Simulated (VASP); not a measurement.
# AlN in VASP: further runs

One slab, AlN, is run at these levels: PBE+D3(BJ); tasks: single point.

All numbers are computed with VASP 6.6.1; they aren't measurements. Logs are shortened: lines on timing, memory, paths and dates and some standing lists are left out, and cuts for length are marked.

## Step 1: The slab as given

The cell holds a slab with vacuum, 4 atoms: a = 3.121 Å, b = 3.121 Å, c = 17.500 Å, α = 90.00°, β = 90.00°, γ = 120.00°.

The cell was built by a generator and needn't be a form met in nature.

## Step 2: Single point, PBE+D3(BJ)

Input file INCAR:

```
PREC = Accurate ; ENCUT = 520
EDIFF = 1E-7 ; ISMEAR = 0
SIGMA = 0.05 ; LREAL = F
LASPH = T ; NELM = 100
ALGO = Normal ; ISIF = 2
LWAVE = F ; LCHARG = T
LDIPOL = T ; IDIPOL = 3
DIPOL = 0.5 0.5 0.409 ; GGA = PE
IVDW = 12 ; LELF = T
LVHAR = T ; LVACPOTAV = T
NBANDS = 16
```

Input file KPOINTS:

```
Automatic mesh
0
Gamma
  9 9 1
```

Input file POSCAR:

```
AlN
1.0
    3.1214342214      0.0000000000      0.0000000000
   -1.5607171107      2.7032413320      0.0000000000
    0.0000000000      0.0000000000     17.5000000000
Al N
2 2
Direct
    0.3333333333      0.6666666667      0.2571428571
    0.6666666667      0.6666666667      0.5600000000
    0.6666666667      0.3333333333      0.2571428571
    1.0000000000      0.3333333333      0.5600000000
```

Potentials or basis: VASP PAW PBE potentials, release 64 (Al, N).

On the command line:

```
> cat potpaw_PBE.64/Al/POTCAR potpaw_PBE.64/N/POTCAR > POTCAR
> mpirun -np 1 vasp_std > vasp.out
```

OUTCAR:

```text
PREC = Accurate
   ENCUT = 520
   EDIFF = 1E-7
   ISMEAR = 0
   LREAL = F
   LASPH = T
   NELM = 100
   ISIF = 2
   GGA = PE
   IVDW = 12
 IVDW          = 12

 ion  position               nearest neighbor table
   1  0.333  0.667  0.257-   3 1.80   3 1.80   3 1.80
   2  0.667  0.667  0.560-   4 1.80   4 1.80   4 1.80
   3  0.667  0.333  0.257-   1 1.80   1 1.80   1 1.80
   4  0.000  0.333  0.560-   2 1.80   2 1.80   2 1.80

  LATTYP: Found a hexagonal cell.
 ALAT       =     3.1214342214
 C/A-ratio  =     5.6063971747

  Lattice vectors:

 A1 = (   3.1214342214,   0.0000000000,   0.0000000000)
 A2 = (  -1.5607171107,   2.7032413320,   0.0000000000)
 A3 = (   0.0000000000,   0.0000000000,  17.5000000000)

Analysis of symmetry for initial positions (statically):
=====================================================================
 Subroutine PRICEL returns:
 Original cell was already a primitive cell.

 Routine SETGRP: Setting up the symmetry group for a
 hexagonal supercell.

 Subroutine GETGRP returns: Found  2 space group operations
 (whereof  1 operations were pure point group operations)
 out of a pool of 24 trial point group operations.

The static configuration has the point symmetry C_1 .
 The point group associated with its full space group is C_2 .

Analysis of symmetry for dynamics (positions and initial velocities):
=====================================================================
 Subroutine PRICEL returns:
 Original cell was already a primitive cell.

 Routine SETGRP: Setting up the symmetry group for a
 hexagonal supercell.

 Subroutine GETGRP returns: Found  2 space group operations
 (whereof  1 operations were pure point group operations)
 out of a pool of 24 trial point group operations.

The dynamic configuration has the point symmetry C_1 .
 The point group associated with its full space group is C_2 .

 Subroutine INISYM returns: Found  2 space group operations
 (whereof  1 operations are pure point group operations),
 and found     1 'primitive' translations

----------------------------------------------------------------------------------------

                                     Primitive cell

  volume of cell :     147.6648

  direct lattice vectors                    reciprocal lattice vectors
     3.121434221  0.000000000  0.000000000     0.320365553  0.184963138  0.000000000
    -1.560717111  2.703241332  0.000000000     0.000000000  0.369926276  0.000000000
     0.000000000  0.000000000 17.500000000     0.000000000  0.000000000  0.057142857

  length of vectors
     3.121434221  3.121434221 17.500000000     0.369926276  0.369926276  0.057142857

  position of ions in fractional coordinates (direct lattice)
     0.333333333  0.666666667  0.257142857
     0.666666667  0.666666667  0.560000000
     0.666666667  0.333333333  0.257142857
     0.000000000  0.333333333  0.560000000

  ion indices of the primitive-cell ions
   primitive index   ion index
                 1           1
                 2           2
                 3           3
                 4           4

----------------------------------------------------------------------------------------

 KPOINTS: Automatic mesh

Automatic generation of k-mesh.
 Grid dimensions read from file:
 generate k-points for:    9    9    1

 Generating k-lattice:

  Cartesian coordinates                     Fractional coordinates (reciprocal lattice)
     0.035596173  0.020551460  0.000000000     0.111111111  0.000000000  0.000000000
     0.000000000  0.041102920  0.000000000     0.000000000  0.111111111  0.000000000
     0.000000000  0.000000000  0.057142857     0.000000000  0.000000000  1.000000000

  Length of vectors
     0.041102920  0.041102920  0.057142857

  Shift w.r.t. Gamma in fractional coordinates (k-lattice)
     0.000000000  0.000000000  0.000000000

 Subroutine IBZKPT returns following result:
 ===========================================

 Found     25 irreducible k-points:

 Following reciprocal coordinates:
            Coordinates               Weight
  0.000000  0.000000  0.000000      1.000000
  0.111111  0.000000  0.000000      4.000000
  0.000000  0.111111  0.000000      2.000000
  0.222222  0.000000  0.000000      4.000000
  0.000000  0.222222  0.000000      2.000000
  0.333333  0.000000  0.000000      4.000000
[... 16 lines left out ...]
 -0.222222 -0.444444  0.000000      4.000000
  0.444444  0.333333  0.000000      4.000000
   k-points           NKPTS =     25   k-points in BZ     NKDIM =     25   number of bands    NBANDS=     16
   number of dos      NEDOS =    301   number of ions     NIONS =      4
   total plane-waves  NPLWV =  80640
   dimension x,y,z NGX =    24 NGY =   24 NGZ =  140
   dimension x,y,z NGXF=    48 NGYF=   48 NGZF=  280
   ions per type =               2   2
   NGX,Y,Z   is equivalent  to a cutoff of  12.78, 12.78, 13.30 a.u.
   NGXF,Y,Z  is equivalent  to a cutoff of  25.56, 25.56, 26.60 a.u.
 SYSTEM =  unknown system
   PREC   = accura    normal or accurate (medium, high low for compatibility)
   ISTART =      0    job   : 0-new  1-cont  2-samecut
   ICHARG =      2    charge: 1-file 2-atom 10-const
   ISPIN  =      1    spin polarized calculation?
   LNONCOLLINEAR =      F non collinear calculations
   LSORBIT =      F    spin-orbit coupling
   LASPH  =      T    aspherical Exc in radial PAW
   ENCUT  =  520.0 eV  38.22 Ry    6.18 a.u.   5.80  5.80 32.54*2*pi/ulx,y,z
   NELM   =    100;   NELMIN=  2; NELMDL= -5     # of ELM steps
   EDIFF  = 0.1E-06   stopping-criterion for ELM
   LREAL  =      F    real-space projection
[... 7 lines left out ...]
   TEBEG  =    0.0;   TEEND  =   0.0 temperature during run
   PSTRESS=    0.0 pullay stress
   NELECT =      16.0000    total number of electrons
   NUPDOWN=      -1.0000    fix difference up-down
   EMIN   =  10.00;   EMAX   =-10.00  energy-range for DOS
   EFERMI =   0.00;   METHOD = LEGACY
   ISMEAR =     0;   SIGMA  =   0.05  broadening in eV -4-tet -1-fermi 0-gaus
   EFERMI_NEDOS =   21; number of points for ismear=-14 and -15
   IALGO  =     38    algorithm
   IMIX   =      4    mixing-type and parameters
     AMIX     =   0.40;   BMIX     =  1.00
     AMIX_MAG =   1.60;   BMIX_MAG =  1.00
  volume/ion in A,a.u.               =      36.92       249.12
  Fermi-wavevector in a.u.,A,eV,Ry     =   0.780469  1.474873  8.287748  0.609132
  Thomas-Fermi vector in A             =   1.883787
   LORBIT       =      0    0 simple, 1 ext, 2 COOP (PROOUT), +10 PAW based schemes
   GGA     = PE    functional components
   LHFCALC =     F    Hartree Fock is set to
   AEXX    =    0.0000 exact exchange contribution
   IVDW    =    12    specifies the selected vdW correction
   LEPSILON=     F    determine dielectric tensor
   LRPA    =     F    only Hartree local field effects (RPA)
 non-spin polarized calculation
 Gauss-broadening in eV      SIGMA  =   0.05
  energy-cutoff  :      520.00
  volume of cell :      147.66
 maximum number of plane-waves:      4006
   NGX = 11   NGY = 11   NGZ = 65

 number of electron      15.9999999 magnetization

 dipolmoment           0.000000      0.000000     -0.000000 electrons x Angstroem

 Free energy of the ion-electron system (eV)
  ---------------------------------------------------
  ext. energy  EPLUGINS =         0.00000000
  ---------------------------------------------------
  free energy    TOTEN  =       -27.74085347 eV

  energy without entropy =      -27.74085347  energy(sigma->0) =      -27.74085347

 E-fermi :  -1.8645     XC(G=0):  -4.4410

 val. band max:       -2.0820307079   @ k =   0.3333   0.3333   0.0000
 cond. band min:       0.5272727636   @ k =   0.0000   0.0000   0.0000
 fundamental gap:      2.6093034715
 Fermi energy:        -1.8644913912

 k-point     1 :       0.0000    0.0000    0.0000
  band No.  band energies     occupation
      1     -15.7917      2.00000
      2     -15.7880      2.00000
      3      -4.4436      2.00000
      4      -4.2776      2.00000
      5      -2.8029      2.00000
      6      -2.8028      2.00000
[... 8 lines left out ...]
     15       6.1107      0.00000
     16       8.0924      0.00000

 k-point     2 :       0.1111    0.0000    0.0000
  band No.  band energies     occupation
      1     -15.6596      2.00000
      2     -15.6562      2.00000
      3      -4.2718      2.00000
      4      -4.1127      2.00000
      5      -3.4498      2.00000
      6      -3.4406      2.00000
[... 8 lines left out ...]
     15       6.1096      0.00000
     16       8.1800      0.00000

 k-point     3 :       0.0000    0.1111    0.0000
  band No.  band energies     occupation
      1     -15.6596      2.00000
      2     -15.6562      2.00000
      3      -4.2718      2.00000
      4      -4.1127      2.00000
      5      -3.4504      2.00000
      6      -3.4402      2.00000
[... 8 lines left out ...]
     15       6.1099      0.00000
     16       8.1837      0.00000

 k-point     4 :       0.2222    0.0000    0.0000
  band No.  band energies     occupation
      1     -15.2969      2.00000
      2     -15.2940      2.00000
      3      -4.7551      2.00000
      4      -4.7451      2.00000
      5      -3.7831      2.00000
      6      -3.6456      2.00000
[... 8 lines left out ...]
     15       6.7233      0.00000
     16       7.4613      0.00000
[... 324 lines left out ...]
 k-point    22 :       0.3333    0.2222    0.0000
  band No.  band energies     occupation
      1     -14.3039      2.00000
      2     -14.3030      2.00000
      3      -6.3829      2.00000
      4      -6.3776      2.00000
      5      -4.8629      2.00000
      6      -4.8597      2.00000
[... 8 lines left out ...]
     15       6.8786      0.00000
     16       7.2487      0.00000

 k-point    23 :      -0.2222   -0.4444    0.0000
  band No.  band energies     occupation
      1     -14.3041      2.00000
      2     -14.3029      2.00000
      3      -6.3849      2.00000
      4      -6.3759      2.00000
      5      -4.8627      2.00000
      6      -4.8598      2.00000
[... 8 lines left out ...]
     15       6.8310      0.00000
     16       7.2960      0.00000

 k-point    24 :       0.4444    0.3333    0.0000
  band No.  band energies     occupation
      1     -14.3039      2.00000
      2     -14.3031      2.00000
      3      -6.3828      2.00000
      4      -6.3776      2.00000
      5      -4.8637      2.00000
      6      -4.8591      2.00000
[... 8 lines left out ...]
     15       6.9322      0.00000
     16       7.2521      0.00000

 [... further k-points ...]

------------------------ aborting loop because EDIFF is reached ----------------------------------------

 Edisp (eV)   -0.41803

 E8    (eV) :    -0.1653

  FORCE on cell =-STRESS in cart. coord.  units (eV):
  Direction    XX          YY          ZZ          XY          YZ          ZX
  --------------------------------------------------------------------------------------
  -------------------------------------------------------------------------------------
  Total      -0.09370    -0.10202    -0.23959     0.00000     0.00000     0.00942
  in kB      -1.01667    -1.10693    -2.59955     0.00000     0.00000     0.10216
  external pressure =       -1.57 kB  Pullay stress =        0.00 kB

 VOLUME and BASIS-vectors are now :
 -----------------------------------------------------------------------------
  energy-cutoff  :      520.00
  volume of cell :      147.66
      direct lattice vectors                 reciprocal lattice vectors
     3.121434221  0.000000000  0.000000000     0.320365553  0.184963138  0.000000000
    -1.560717111  2.703241332  0.000000000     0.000000000  0.369926276  0.000000000
     0.000000000  0.000000000 17.500000000     0.000000000  0.000000000  0.057142857

 POSITION                                       TOTAL-FORCE (eV/Angst)
 -----------------------------------------------------------------------------------
     -0.00000      1.80216      4.50000        -0.000705     -0.000594      0.032888
      1.04048      1.80216      9.80000         0.000705     -0.000594     -0.032888
      1.56072      0.90108      4.50000        -0.001078      0.000594      0.005471
     -0.52024      0.90108      9.80000         0.001078      0.000594     -0.005471
 -----------------------------------------------------------------------------------
    total drift:                               -0.000002      0.000278     -0.000010

  FREE ENERGIE OF THE ION-ELECTRON SYSTEM (eV)
  ---------------------------------------------------
  free  energy   TOTEN  =       -28.1588843536 eV

  energy  without entropy=      -28.1588843536  energy(sigma->0) =      -28.15888435

 vacuum level on the upper side and lower side of the slab         3.225         3.225
```

It took 61 s on 1 thread of Intel Xeon Platinum 8488C (Sapphire Rapids), shared host; peak memory 0.28 GiB.

What came out:

```
Free energy                            : -28.1589 eV
Largest force                          : 0.033 eV/Å
Band gap on the k mesh                 : 2.61 eV, indirect (least direct gap 3.33 eV)
Dispersion energy per atom             : -0.105 eV
Ionisation potential of the upper face : 5.31 eV
```

Forces in eV/Å, atoms in the order of the input:
```
Al  -0.001 -0.001  0.033
Al   0.001 -0.001 -0.033
N   -0.001  0.001  0.005
N    0.001  0.001 -0.005
```

## Step 3: Single point, PBE+D3(BJ)

Input file INCAR:

```
ALGO = Normal ; DIPOL = 0.5 0.5 0.380
EDIFF = 1E-6 ; ENCUT = 520
GGA = PE ; IDIPOL = 3
ISIF = 2 ; ISMEAR = 0
IVDW = 12 ; LASPH = True
LCHARG = False ; LDIPOL = True
LREAL = False ; LWAVE = False
NBANDS = 16 ; NELM = 100
PREC = Accurate ; SIGMA = 0.05
```

Input file KPOINTS:

```
k-points
0
Gamma
  9 9 1
```

Input file POSCAR:

```
AlN
1.0
    3.1214342214      0.0000000000      0.0000000000
   -1.5607171107      2.7032413320      0.0000000000
    0.0000000000      0.0000000000     17.5000000000
Al N
2 2
Direct
    0.3333333333      0.6666666667      0.2571428571
    0.3333333333      0.6666666667      0.5028571429
    0.6666666667      0.3333333333      0.2571428571
    0.6666666667      0.3333333333      0.5028571429
```

Potentials or basis: VASP PAW PBE potentials, release 64 (Al, N).

On the command line:

```
> cat potpaw_PBE.64/Al/POTCAR potpaw_PBE.64/N/POTCAR > POTCAR
> mpirun -np 1 vasp_std > vasp.out
```

Run time: 31 s. Hardware: 1 thread of Intel Xeon Platinum 8488C (Sapphire Rapids), shared host; peak memory 0.26 GiB.

Results (log left out):

```
Free energy                : -28.2022 eV
Largest force              : 0.053 eV/Å
Band gap on the k mesh     : 2.43 eV, indirect (least direct gap 3.23 eV)
Dispersion energy per atom : -0.117 eV
```

Forces in eV/Å, atoms in the order of the input:
```
Al   0.000  0.000  0.053
Al   0.000  0.000 -0.053
N    0.000  0.000 -0.008
N    0.000  0.000  0.008
```

Levels at points of the mesh, in eV from the valence-band top:
```tsv
k point	band 5	band 6	band 7	band 8	band 9	band 10	band 11	band 12
(0.00, 0.00, 0.00)	-0.81	-0.81	-0.80	-0.80	2.43	3.57	4.87	5.80
```
